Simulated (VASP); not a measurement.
Wanted: the native input for a VASP 6.6.1 run.

```
Task                   : single point
Functional             : PBE
Potentials or basis    : VASP PAW PBE potentials, release 64 (I, Cu)
Cutoff                 : 520 eV
k mesh                 : 8 × 8 × 8
Occupations            : fermi-dirac, width 0.1 eV
Spin                   : no spin polarisation
Dipole correction      : no
Further INCAR settings : ALGO = Normal; EDIFF = 1e-06; NBANDS = 28
```

The structure of Cu3I lies in POSCAR:

```
Cu3I
1.0
    4.1924030000      0.0000000000      0.0000000000
    0.0000000000      4.1924030000      0.0000000000
    0.0000000000      0.0000000000      4.1924030000
I Cu
1 3
Direct
    0.0000000000      0.0000000000      0.0000000000
    0.0000000000      0.5000000000      0.5000000000
    0.5000000000      0.0000000000      0.5000000000
    0.5000000000      0.5000000000      0.0000000000
```

The cell was built by a generator and needn't be a form met in nature.

These files were run (other wordings do the same):

INCAR

```
SYSTEM = Cu3I
PREC     = Accurate       ! precision mode
ENCUT    = 520            ! plane-wave cutoff, eV
EDIFF    = 1E-6           ! SCF threshold, eV
ISMEAR   = -1             ! smearing method
SIGMA    = 0.1            ! smearing width, eV
LREAL    = .False.        ! projectors in reciprocal space
LASPH    = .True.         ! aspherical terms in the spheres
NELM     = 60             ! most SCF steps
ALGO     = Normal         ! electronic algorithm
ISIF     = 2              ! what is computed and relaxed
LWAVE    = .False.        ! write WAVECAR
LCHARG   = .True.         ! write CHGCAR
GGA      = PE             ! functional
LELF     = .True.         ! ELF
LVHAR    = .True.       
NBANDS   = 28             ! bands
```

KPOINTS

```
Automatic mesh
0
Gamma
  8 8 8
  0 0 0
```

Potentials or basis: VASP PAW PBE potentials, release 64 (I, Cu).

Run with:

```bash
$ cat potpaw_PBE.64/I/POTCAR potpaw_PBE.64/Cu/POTCAR > POTCAR
$ mpirun -np 1 vasp_std > vasp.out
```

It gave:

```yaml
Pressure: -5.5 GPa
Band_gap_on_the_k_mesh: none (metal or under the smearing width)
```

Caveat: the run has no spin polarisation; semilocal functionals often make such compounds metallic where correlation or magnetic order opens a gap, which also shifts bond lengths.

Wall time 36 s on 1 thread of Intel(R) Xeon(R) 6975P-C (Granite Rapids), with other jobs on the host, peak memory 0.21 GiB.
